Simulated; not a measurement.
An input:

```yaml
crystal:
  lattice:
    - [0.0, 3.0824692953, 3.0824692953]
    - [3.0824692953, 0.0, 3.0824692953]
    - [3.0824692953, 3.0824692953, 0.0]
  atoms:
    - { symbol: As, position: [0.125, 0.125, 0.125] }
    - { symbol: As, position: [0.875, 0.875, 0.875] }
hamiltonian:
  xc: revpbe
  pseudopotentials:
    kind: paw
    paw:
      As: "pseudopotentials/As.paw"
basis:
  ecutwfc: 420
  fft_grid_basis: typed
kpoints:
  mp_grid: { grid: [15, 15, 15], shift: [0, 0, 0] }
magnetization:
  spin_polarized: false
scf:
  occupations: { method: fermi_dirac, width: 0.1 }
```

and its output:

```
Engine: dft, aarch64-unknown-linux-gnu
Pseudopotentials: kind: paw
Pseudopotential: As, paw, valence charge 15, recommended cutoff 420 eV (normal) 
Functional definition: revPBE
  parameter kappa = 1.245
  parameter beta = 0.06672455060314922
  exchange = pbe_x(kappa = kappa, mu = beta*pi^2/3)
  correlation = pbe_c(beta = beta)
Crystal: 2 atoms, lattice volume = 58.577 Å³
Basis set: ecut = 420 eV, 1139 PW (Γ)
Bands: 19, of which v1, the nominal top of the filled ones, is band 15 counted from 1 (14 counted from 0)
Symmetry: 48 space group operations
Space group: Fd-3m (ITA 227), of the structure as read, at distance tolerance 3.9e-5 Å
k-points: 120 of 3375
Non-local potential: As, projectors of the file, l = 0: 2, l = 1: 2, l = 2: 3, l = 3: 1
PAW form: soft (Blöchl's): semilocal exchange-correlation on the pseudo side does not see the compensation charge
PAW frozen core: As, regenerated for the run's functional, and the local potential with it (the file was generated under x = pbe(κ = 0.804, μ = 0.2195149727645171), c = pbe(β = 0.06672455060314922))
PAW one-centre angular grid: As, 590 points (default); XC on 64 Gauss nodes
Initial density: superposition of atomic densities (neutral atoms: chi_scale 0, normalization atom), corrected by the library's trained network
Initial wavefunctions: pseudopotential atomic-orbital guess
Functional: x = revpbe(κ = 1.245, μ = 0.2195149727645171), c = pbe(β = 0.06672455060314922)
SCF iter   1: F=—  HF=-9720.032597 eV  |F-HF|=—  |Δ(HF+E_count)|=         —  Δρ=1.24e-3  dr2=9.44e-4  ethr=1.77e-3  ⟨swp⟩=5.3  Hψ=10543  notcnv=0
SCF iter   2: F=—  HF=-9720.032544 eV  |F-HF|=—  |Δ(HF+E_count)|=   5.35e-5  Δρ=8.38e-4  dr2=5.53e-4  ethr=3.15e-6  ⟨swp⟩=2.7  Hψ=5269  notcnv=0
SCF iter   3: F=—  HF=-9720.032879 eV  |F-HF|=—  |Δ(HF+E_count)|=   3.35e-4  Δρ=4.19e-4  dr2=2.20e-4  ethr=1.84e-6  ⟨swp⟩=1.9  Hψ=2577  notcnv=0
SCF iter   4: F=—  HF=-9720.033103 eV  |F-HF|=—  |Δ(HF+E_count)|=   2.24e-4  Δρ=1.72e-4  dr2=2.64e-5  ethr=7.34e-7  ⟨swp⟩=2.0  Hψ=2918  notcnv=0
SCF iter   5: F=—  HF=-9720.033158 eV  |F-HF|=—  |Δ(HF+E_count)|=   5.54e-5  Δρ=3.39e-5  dr2=1.03e-6  ethr=8.78e-8  ⟨swp⟩=2.1  Hψ=3022  notcnv=0
SCF iter   6: F=-9720.033162 eV  HF=-9720.033162 eV  |F-HF|=7.58e-8  |Δ(HF+E_count)|=   3.27e-6  Δρ=9.09e-6  dr2=3.83e-8  ethr=3.33e-10  ⟨swp⟩=1.8  Hψ=6387  notcnv=0
SCF 1 converged in 6 iterations: F = -9720.033162 eV  dr2 = 3.83e-8
SCF converged after 6 iterations
Free energy (F): -9720.033162 eV
Harris-Foulkes:  -9720.033162 eV  (|F-HF|=7.58e-8)
Internal energy: -9720.000346 eV  (E = F + TS)
E sigma→0 (E₀):  -9720.016754 eV
Entropy (-TS):   -0.032815 eV (-16.408 meV/atom)
Fermi energy:    6.734845 eV
--- Per-component energies (eV) ---
  E_band       = -577.286264
  E_kinetic    = 201.886634
  E_local      = -4077.495902  (includes V_loc(G=0)·N_el)
  E_nonlocal   = -1344.435129
  E_hartree    = 2163.968752
  E_xc         = -157.046277
  E_vxc        = -156.017429  (∫ρ·V_xc dr)
  E_paw        = -3675.565362  (= ΣΔE_a)
  E_vpaw       = 470.848621  (= ΣTr[D̂ρ^β])
  E_aug_tail   = 0.000017  (compensation charges beyond the density's cutoff)
  E_ewald      = -2830.976451
  E_core_change = -0.336629  (= ΣΔE_core)
  E_smearing   = -0.032815  (= −TS)
  E_closure    = -0.000000  (closes the sum)
  Σ components = -9720.033162   (vs F -9720.033162, Δ=0.00e0)
```

Cost: the run behind this (2 atoms in its input) took 2.3 s (wall time) on 2 threads of Arm Neoverse V1. The host was shared with other jobs. The program was a development build.
